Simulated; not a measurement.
All numbers below come from DFT PBE, scalar-relativistic, plane waves, PAW. All cells share a 420 eV cutoff and Γ-centred k meshes spaced at most about 0.3 Å⁻¹ (about 0.25 or finer for metals, 2π included). No spin polarisation.

Each guess is relaxed in cell and atoms at zero pressure, on a coarse mesh first where it starts far from rest and then on a converged one. The steps can't lower the symmetry of the start, but it can rise. Energies are static (0 K, no zero-point motion).

Two unrelaxed guesses for BeCd2S3:

A.

```xyz
6
Lattice="2.1128 -7.0962 0.0000 2.1128 7.0962 0.0000 0.0000 0.0000 4.3726" Properties=species:S:1:pos:R:3 pbc="T T T"
Be    0.0000    0.0000    0.0000
Cd    2.1128    5.3222    2.1863
Cd    2.1128   -5.3222    2.1863
S     2.1128    0.0000    2.1863
S     2.1128    2.6256    0.0000
S     2.1128   -2.6256    0.0000
```

B.

```xyz
6
Lattice="4.1950 0.0000 0.0000 -2.0975 3.6330 0.0000 0.0000 0.0000 8.8347" Properties=species:S:1:pos:R:3 pbc="T T T"
Be    2.0975    1.2110    0.0000
Cd    0.0000    2.4220    2.1755
Cd    0.0000    2.4220    6.6592
S     2.0975    1.2110    4.4173
S     0.0000    0.0000    0.0000
S     0.0000    0.0000    4.4173
```

Question: Where do they end, and which end is lower?

Answer: A ends lower, by 0.43 eV/atom. A: Cmmm at 21.9 Å³/atom → Cmmm at 24.9 Å³/atom; B: P-6m2 at 22.4 Å³/atom → P-6m2 at 19.5 Å³/atom. Counting S atoms around Be and Cd (those within 1.25 times the shortest such distance or 1.15 times the sum of covalent radii, 1.27 where that leaves under three; the shortest distance is added where it exceeds 1.18 times the sum of covalent radii), the end of A has Be 4 from 2.5 Å, Cd 4 and the end of B has Be 3 from 2.4 Å, Cd 9 from 3.1 Å. The end of B holds S–S nets (shortest 2.41 Å); in the end of A the shortest S–S distance is 3.48 Å. End of A. Conventional cell: a = 3.479 Å, b = 24.286 Å, c = 3.531 Å. Be has 4 S at 2.48 Å; Cd is surrounded by 4 S at 2.53 Å; S on a site of symmetry mmm has 4 Be at 2.48 Å; 1 more site not described. End of B. Conventional cell: a = 4.182 Å, c = 7.706 Å. Around Be lie 3 S at 2.41 Å and 6 Cd at 3.12 Å; Cd is surrounded by 9 S at 3.06–3.12 Å and 3 Be at 3.12 Å; S on its first site is surrounded by 3 S at 2.41 Å and 6 Cd at 3.06 Å; 2 more sites not described.

Ends held by symmetry can be saddle points. Neither end is the lowest form computed: that has Be and Cd ordered on wurtzite sites, space group Cmc2_1 (No. 36) and lies 0.72 eV/atom below the better end. No dispersion correction is applied, so the spacing and binding between layers, chains or molecules are poorly described (Cmmm), and this can change margins and order among such cells. Some candidate types were left out of the draw beforehand, so a known form may be missing.
